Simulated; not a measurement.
`N#CCC#N` + `O=CO` → `N#COC=O` + acetonitrile at 700 K and 1 bar (substitution at a C–C bond).

Gas-phase electronic energies from the program, PBE0-D4/def2-TZVP geometries. CCSD(T)/CBS adds triple-zeta CCSD(T) − MP2 to the extrapolated MP2 energy (def2 sets, frozen cores). This one scheme is used for every species. One conformer a species, not always the lowest.

```
  species  CCSD(T)/CBS energy (Eh)  H − E (kJ/mol)  S (J/(mol·K))
`N#CCC#N`               -224.71425           170.2          365.7
   `O=CO`               -189.60296           123.9          296.8
`N#COC=O`               -281.69242           132.9          361.4
   `CC#N`               -132.59492           158.4          298.4
```

H − E and S are ideal-gas, rigid-rotor, harmonic terms from PBE0-D4/def2-TZVP, for one conformer and one mirror image of each species. 1 Eh = 2625.50 kJ/mol, R = 8.31446 J/(mol·K).

Task: By hand: ΔE, ΔH, ΔS and ΔG.

Result: ΔE = (-281.69242) + (-132.59492) − (-224.71425) − (-189.60296) = 0.02987 Eh = 78.4 kJ/mol. Δ(H − E) = 132.9 + 158.4 − 170.2 − 123.9 = -2.8, so ΔH = 75.6 kJ/mol. ΔS = 361.4 + 298.4 − 365.7 − 296.8 = -2.7 J/(mol·K). ΔG = 75.6 − 700 × (-2.7)/1000 = 77.5 kJ/mol.

Task: By hand: the equilibrium constant, and the temperature at which ΔG would vanish if ΔH and ΔS stayed fixed.

Result: log₁₀ K = −ΔG/(RT ln 10) = -5.8. ΔH and −TΔS have one sign here, so there is no such temperature. One of them is within its doubt of zero, so this could turn.

The number of gas molecules stays the same, so ΔS is small and ΔH decides. A doubt of 5 kJ/mol in ΔE shifts log₁₀ K by 0.4 here. Other conformers and mirror images would add mixing entropy, several J/(mol·K) or more a flexible species. These are equilibria of isolated gas molecules and say nothing of rates. Largest T1 diagnostic: 0.017 (customary marks: 0.02 for closed shells, 0.045 for open ones).

Wall times of runs on species here (5 to 7 atoms): PBE0-D4/def2-TZVP relaxation (4 runs), 2.1 to 23 s each; PBE0-D4/def2-TZVP vibrational analysis (4 runs), 12 to 63 s each. They ran on 2 to 4 threads of various AMD EPYC, Arm Neoverse and Intel Xeon processors. The hosts were shared, so the times are rough. The program was a development build.
